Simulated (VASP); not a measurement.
# GeSe, dipole of a molecule: which settings are enough?

GeSe, molecule in box, 2 atoms in the cell. PBE; PAW potentials Ge_d, Se (PBE set). VASP 6.6.1.

Wanted: dipole moment within 0.02 D; HOMO under the vacuum level within 0.05 eV; forces within 0.02 eV/Å.

Starting geometry: molecule relaxed first with the same functional.

POSCAR of the starting run:
```
GeSe
1.0
   12.1600000000      0.0000000000      0.0000000000
    0.0000000000     12.1600000000      0.0000000000
    0.0000000000      0.0000000000     12.1600000000
Ge Se
1 1
Direct
    0.5000000001      0.4999999997      0.4112243345
    0.4999999999      0.5000000003      0.5887756655
```

The series start from vacuum between images (Å): 10; correction: IDIPOL 4 with LDIPOL; Cutoff ENCUT (eV): 400; program: vasp_gam; NCORE: 1. Each series keeps the choices made before it, and each single choice may use up half of a tolerance.

## Vacuum between images (Å)

| Vacuum between images (Å) | Dipole moment (D) | HOMO under the vacuum level (eV) | Forces, largest deviation (eV/Å) | SCF iterations |
|---|---|---|---|---|
| 6 | 1.759 | 6.570 | 0.068 | 18 |
| 8 | 1.746 | 6.537 | 0.002 | 22 |
| 10 | 1.746 | 6.533 | 0.001 | 22 |
| 15 (reference) | 1.748 | 6.533 | 0.000 | 24 |

Chosen: 8, the loosest value from which every tighter one stays within half of the tolerance.

## Correction

| Correction | Dipole moment (D) | HOMO under the vacuum level (eV) | Forces, largest deviation (eV/Å) | SCF iterations |
|---|---|---|---|---|
| IDIPOL 4 with LDIPOL | 1.746 | 6.537 | 0.000 | 22 |
| IDIPOL 4 alone | 1.843 | 6.538 | 0.018 | 22 |
| IDIPOL 4, no DIPOL | no result | no result | no result | 120 |

Chosen: IDIPOL 4 with LDIPOL.

## Cutoff ENCUT (eV)

| Cutoff ENCUT (eV) | Dipole moment (D) | HOMO under the vacuum level (eV) | Forces, largest deviation (eV/Å) | SCF iterations | Time (s) |
|---|---|---|---|---|---|
| 310 | 1.746 | 6.537 | 0.004 | 22 | 12 |
| 360 | 1.745 | 6.537 | 0.003 | 22 | 14 |
| 400 | 1.746 | 6.537 | 0.001 | 22 | 22 |
| 550 (reference) | 1.746 | 6.537 | 0.000 | 22 | 26 |

Chosen: 310.

## Program

| Program | Dipole moment (D) | HOMO under the vacuum level (eV) | Forces, largest deviation (eV/Å) | SCF iterations | Time (s) |
|---|---|---|---|---|---|
| vasp_gam | 1.746 | 6.537 | 0.000 | 22 | 12 |
| vasp_std | 1.746 | 6.537 | 0.000 | 22 | 12 |

Chosen: vasp_gam.

## NCORE

| NCORE | Dipole moment (D) | HOMO under the vacuum level (eV) | Forces, largest deviation (eV/Å) | SCF iterations | Time (s) |
|---|---|---|---|---|---|
| 1 | 1.746 | 6.537 | 0.000 | 22 | 12 |
| 2 | 1.746 | 6.537 | 0.000 | 22 | 12 |
| 4 | 1.746 | 6.537 | 0.000 | 22 | 11 |

Chosen: 1.

## All choices together

| Input | Dipole moment (D) | HOMO under the vacuum level (eV) | Forces, largest deviation (eV/Å) | Time (s) |
|---|---|---|---|---|
| program defaults, 6 A between images, energy correction only (naive) | 1.880 | 6.596 | 0.306 | 2.4 |
| chosen settings | 1.746 | 6.537 | 0.002 | 12 |
| reference settings throughout | 1.748 | 6.533 | 0.000 | 148 |

The tolerance is met.

Values of the reference run: Forces: 0, 0, -0.007546, 0, 0, 0.007546 eV/Å.

## The input

INCAR:
```
SYSTEM = GeSe
ALGO = Normal
DIPOL = 0.5 0.5 0.5
EDIFF = 1E-6
ENCUT = 310
GGA = PE
IDIPOL = 4
ISMEAR = 0
ISYM = 0
LASPH = .True.
LCHARG = .False.
LDIPOL = .True.
LREAL = .False.
LVHAR = .True.
LWAVE = .False.
NELM = 120
PREC = Accurate
SIGMA = 0.01
```

KPOINTS:
```
Automatic mesh
0
Gamma
  1 1 1
  0 0 0
```

POSCAR:
```
GeSe
1.0
   10.1600000000      0.0000000000      0.0000000000
    0.0000000000     10.1600000000      0.0000000000
    0.0000000000      0.0000000000     10.1600000000
Ge Se
1 1
Direct
    0.5000000002      0.4999999997      0.3937488098
    0.4999999998      0.5000000003      0.6062511902
```

Commands:
```
cat potpaw_PBE.64/Ge_d/POTCAR potpaw_PBE.64/Se/POTCAR > POTCAR
mpirun -np 4 vasp_gam > vasp.out
```

The chosen input took VASP 6.6.1 12 s on 4 cores (Intel Xeon Platinum 8259CL @ 2.50GHz (Skylake/Cascade Lake)), a shared host.

## An input that fails: centre for the dipole at the corner of the box

It runs to its end, but against the unchanged starting input it is off by 6.500 D in the dipole moment, 0.011 eV in the HOMO under the vacuum level, 0.147 eV/Å in the forces.

Changes against the starting input:
```
- DIPOL = 0.5 0.5 0.5
+ DIPOL = 0.0 0.0 0.0
```
